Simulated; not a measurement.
All numbers below come from an electronic-structure code, DFT PBE, scalar-relativistic, plane waves, PAW. All cells share a 420 eV cutoff and Γ-centred k meshes spaced at most about 0.3 Å⁻¹ (about 0.25 or finer for metals, 2π included). No spin polarisation in the final relaxations.

These are static total energies at zero pressure. All come from trial cells, and lower structures may exist.

Question: Order these relaxed structures of Al by energy, lowest first, with the energy over the lowest of them.
A.

```
CELL_PARAMETERS angstrom
2.72177 0.00000 0.00000
0.00000 2.72177 0.00000
0.00000 0.00000 2.72177
ATOMIC_POSITIONS crystal
Al 0.00000 0.00000 0.00000
```

B.

```
CELL_PARAMETERS angstrom
-2.59227 2.59227 2.59227
2.59227 -2.59227 2.59227
2.59227 2.59227 -2.59227
ATOMIC_POSITIONS crystal
Al 0.50000 0.00000 0.50000
Al 0.50000 0.50000 0.00000
Al 0.00000 0.50000 0.50000
```

C.

```
CELL_PARAMETERS angstrom
2.85094 0.00000 0.00000
-1.42547 2.46898 0.00000
0.00000 0.00000 4.72919
ATOMIC_POSITIONS crystal
Al 0.33333 0.66667 0.25000
Al 0.66667 0.33333 0.75000
```

D.

```
CELL_PARAMETERS angstrom
6.38402 0.00000 0.00000
0.00000 6.38402 0.00000
0.00000 0.00000 2.71571
ATOMIC_POSITIONS crystal
Al 0.20647 0.50000 0.00000
Al 0.79353 0.50000 0.00000
Al 0.50000 0.20647 0.00000
Al 0.50000 0.79353 0.00000
```

Answer: C (0 meV/atom), A (340 meV/atom), D (510 meV/atom), B (522 meV/atom). Forms: C hcp type, P6_3/mmc; A simple cubic type, Pm-3m; D P4/mmm; B Im-3m. Counting all near atoms (those within 1.25 times the shortest distance at each site): C has Al 12; A has Al 6; D has Al 5; B has Al 4.

The k mesh leaves some 4 meV/atom of noise in the energy of each metallic cell. Cells relaxed within their symmetry can be saddle points. The P6_3/mmc cell of Al came from shaking the Pm-3m one. The part of the Crystallography Open Database at hand lists Al in space groups No. 225, 229; sharing a group (Im-3m) doesn't make a cell the listed structure. Some structure types and database cells were kept out of the candidates from the start, so a known form may be missing.

Cost: 4 of the runs behind this (PBE cell relaxation) needed 8.3 s to 4.8 min of wall time each, on one thread of Arm Neoverse V1 or Intel Xeon Platinum 8259CL (Skylake/Cascade Lake). Launch command: `dft run input.yaml --threads 1 --pin off --max-ram 2560MiB --backend cpu --events-out ev --progress --plain --runs-dir out`. The hosts were shared with other jobs. The program was a development build.
